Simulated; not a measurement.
This is a single-point calculation with a PAW code on wurtzite CdTe; the level of theory is HSE06. The cell was relaxed with r2SCAN and then strained (epitaxial -2.0 % in the xy plane, free normal strain +1.51 %), with the atoms relaxed again with r2SCAN; k points keep the names of the unstrained zone.

The input:
```yaml
crystal:
  lattice:
    - [4.5414262208, 0.0, 0.0]
    - [-2.2707131104, 3.9329904766, 0.0]
    - [0.0, 0.0, 7.7108394914]
  atoms:
    - { symbol: Cd, position: [0.3333333333, 0.6666666667, 0.0038666058] }
    - { symbol: Cd, position: [0.6666666667, 0.3333333333, 0.5038666058] }
    - { symbol: Te, position: [0.3333333333, 0.6666666667, 0.3711333942] }
    - { symbol: Te, position: [0.6666666667, 0.3333333333, 0.8711333942] }
kpoints:
  mp_grid: { grid: [6, 6, 2] }
  band_path:
    path:
      - [0.0, 0.0, 0.0]
      - [0.5, 0.0, 0.0]
      - [0.3333333333, 0.3333333333, 0.0]
      - [0.0, 0.0, 0.5]
      - [0.5, 0.0, 0.5]
      - [0.3333333333, 0.3333333333, 0.5]
    npoints: 1
hamiltonian:
  xc: hse06
scf:
  occupations: { method: fixed }
  n_extra_bands: 5
output:
  forces: true
  stress: true
  eigenvalues: true
```

Wall time 46 s on 1 × NVIDIA H100 80GB HBM3 with 2 threads of AMD EPYC 7R13 Processor (Zen 3), with other jobs on the host, load about 0.7 per core; peak host memory 2.8 GiB.

Output, abridged:
```
scf.n_extra_bands = 5 over 36 filled bands (N_el = 72.0): the run solves 41 bands
Functional definition: HSE06
Crystal: 4 atoms, lattice volume = 137.726 Å³
Basis set: ecut = 420 eV, 2671 PW (Γ)
Symmetry: 12 space group operations
Space group: P63mc (ITA 186)
k-points: 14 of 72
Exchange kernel: α = 0.2500, screened, ω = 0.2079 Å⁻¹, Wigner–Seitz truncation, v(0) = 1041.5578 eV·Å³, q-mesh 6×6×2
preconditioner: auto → none  [insulator: Δε(μ)=1.465 eV  ℏωp=19.0 eV]
hybrid outer 1: dexx = +1.891e-2 eV, tail = 1.52e-4 eV
hybrid outer 2: dexx = +8.567e-7 eV, tail = 5.15e-8 eV, Δε = 2.72e-3 eV, ΔF = 3.05e-3 eV/Å
NSCF: frozen V_eff on 6 k-points
hybrid SCF converged: 2 outer / 11 inner (+4 warm-up)
Free energy (F): -30487.238495 eV
Fermi energy:    6.897145 eV
--- Per-component energies (eV) ---
  E_band       = -1768.973191
  E_kinetic    = 1372.333181
  E_local      = -10906.935090
  E_nonlocal   = -554.474737
  E_hartree    = 5503.003598
  E_xc         = -482.175534
  E_vxc        = -518.226829
  E_exx        = -266.979797
  E_paw        = -17364.008799
  E_vpaw       = -1633.720837
  E_ewald      = -7786.435557
  E_core_change = -1.565429
--- Forces (eV/Å), atoms counted from 1 ---
  atom   1  Cd      0.00000      0.00000    -0.00522
  atom   2  Cd      0.00000      0.00000    -0.00522
  atom   3  Te      0.00000      0.00000      0.00517
  atom   4  Te      0.00000      0.00000      0.00517
--- Stress (GPa, compression-positive) ---
        1.570844       0.000000       0.000000
        0.000000       1.570844       0.000000
        0.000000       0.000000       0.000926
  P = ⅓ Tr σ = 1.0475 GPa (10.475 kbar)
--- Band table (eV; the first three rows and the last of 14) ---
  k-point 0: bands = […, 2.0663, 6.1110, 6.1110, 6.6211, 6.8971, 6.8971, 8.4276, 9.5681, 12.2549, 12.3601, …]
  k-point 1: bands = […, 3.8541, 3.8541, 6.4779, 6.4779, 6.4779, 6.4779, 9.8575, 9.8575, 12.8224, 12.8224, …]
  k-point 2: bands = […, 2.2236, 4.9707, 5.4544, 5.7666, 6.4279, 6.6719, 9.4953, 10.4540, 11.9162, 12.5712, …]
  k-point 13: bands = […, 2.3697, 2.3697, 4.2336, 4.2336, 5.4899, 5.4899, 10.4226, 10.4226, 12.4537, 12.4537, …]
```

The rows of the band table are 0: (0, 0, 0) = Γ, 1: (0, 0, -1/2) = A, 2: (0, 1/6, 0), 13: (1/3, 1/3, -1/2) = H.

The file bands.tsv (bands near the Fermi energy, numbered from 0, rounded):
```tsv
# k_distance	band_31	band_32	band_33	band_34	band_35	band_36	band_37	band_38	band_39
# fermi_ev = 6.897145
# [0, 0, 0] at k_distance = 0.000000
# [0.5, 0, 0] at k_distance = 0.798780
# [0.3333333333, 0.3333333333, 0] at k_distance = 1.259955
# [0, 0, 0.5] at k_distance = 2.268284
# [0.5, 0, 0.5] at k_distance = 3.067064
# [0.3333333333, 0.3333333333, 0.5] at k_distance = 3.528240
# levels_relative_to = fermi_ev
0.000	-0.786	-0.786	-0.276	0.000	0.000	1.530	2.671	5.358	5.463
0.799	-4.054	-2.945	-1.923	-1.603	-0.848	3.286	3.383	4.626	5.946
1.260	-4.225	-3.217	-2.145	-2.145	-1.955	3.835	4.978	4.978	7.110
2.268	-3.043	-0.419	-0.419	-0.419	-0.419	2.960	2.960	5.925	5.925
3.067	-4.637	-1.678	-1.678	-1.438	-1.438	2.887	2.887	4.558	4.558
3.528	-4.527	-2.664	-2.664	-1.407	-1.407	3.525	3.525	5.557	5.557
```
In order the rows are Γ, M, K, A, L, H.

The HSE06 gap is direct at Γ: 1.53 eV. The gap is the least over the mesh and the extra points. The mean pressure at these positions is +1.0 GPa, compression counted positive. The stress of a hybrid is loosely converged here.

(Calculated; spin-unpolarised; the phase may be known or hypothetical.)

No spin-orbit coupling is included; it can move band edges with weight on the heavy atoms by tenths of an eV.

The meshes of the hybrids are coarse, so their gaps aren't converged to the digits shown.
